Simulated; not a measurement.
Method: DFT PBE, scalar-relativistic, plane waves, PAW. All cells share a 420 eV cutoff and Γ-centred k meshes spaced about 0.3 Å⁻¹ or finer (0.25 for metals, 2π included). No spin polarisation.

Relaxed structures of Sn3P2, with energies over the first row. Coordination counts P atoms around Sn (those within 1.25 times the shortest such distance or 1.15 times the sum of covalent radii; the shortest distance is added where it is long for a bond; a slash parts the counts of unlike sites).

| # | form | sites | V (Å³/atom) | coordination | ΔE (meV/atom) |
| --- | --- | --- | --- | --- | --- |
| 1 | anti-tetradymite type, R-3m | Sn 6c, 3a; P 6c | 24.5 | Sn 3/6 | 0 |
| 2 | P6_3/mmc | Sn 2b, 4f; P 4f | 24.7 | Sn 3/6 from 2.9 Å | 55 |

A further structure, relaxed alike:

```yaml
crystal:
  lattice:
    - [3.96950, 0.00000, 0.00000]
    - [-1.98475, 3.43769, 0.00000]
    - [0.00000, 0.00000, 9.07424]
  atoms:
    - { symbol: Sn, position: [0.66667, 0.33333, 0.35436] }
    - { symbol: Sn, position: [0.33333, 0.66667, 0.64564] }
    - { symbol: Sn, position: [0.00000, 0.00000, 0.00000] }
    - { symbol: P, position: [0.33333, 0.66667, 0.19051] }
    - { symbol: P, position: [0.66667, 0.33333, 0.80949] }
```

Q: Where does it fall in the ranking, and at what energy?

A: It falls between rows 1 and 2, 23 meV/atom above row 1, with space group P-3m1 (No. 164) and 24.8 Å³/atom. Counting P atoms around Sn, this cell and row 1 both have Sn 3/6. Sn on a site of symmetry 3m has 3 P at 2.73 Å; around Sn on a site of symmetry -3m lie 6 P at 2.87 Å; P is surrounded by 6 Sn at 2.73–2.87 Å.

For metals, differences of a few meV/atom aren't resolved. With atoms moved at random, row 1 came back. Row 2 and the further cell had no clear such test and can be saddle points.

Wall times, where recorded: PBE cell relaxation (3 runs, 5 to 10 atoms), 2.5 to 5 min each on one thread; PBE phonon run, 12 min on 3 threads. They ran on Intel Xeon at 2.7 GHz. Launch command of the longest: `dft run input.yaml --threads 3 --pin off --max-ram 7680MiB --backend cpu --events-out ev --progress --plain --runs-dir out`. Each time covers all that its run computed. The hosts were shared, so the times are rough. The program was a development build.
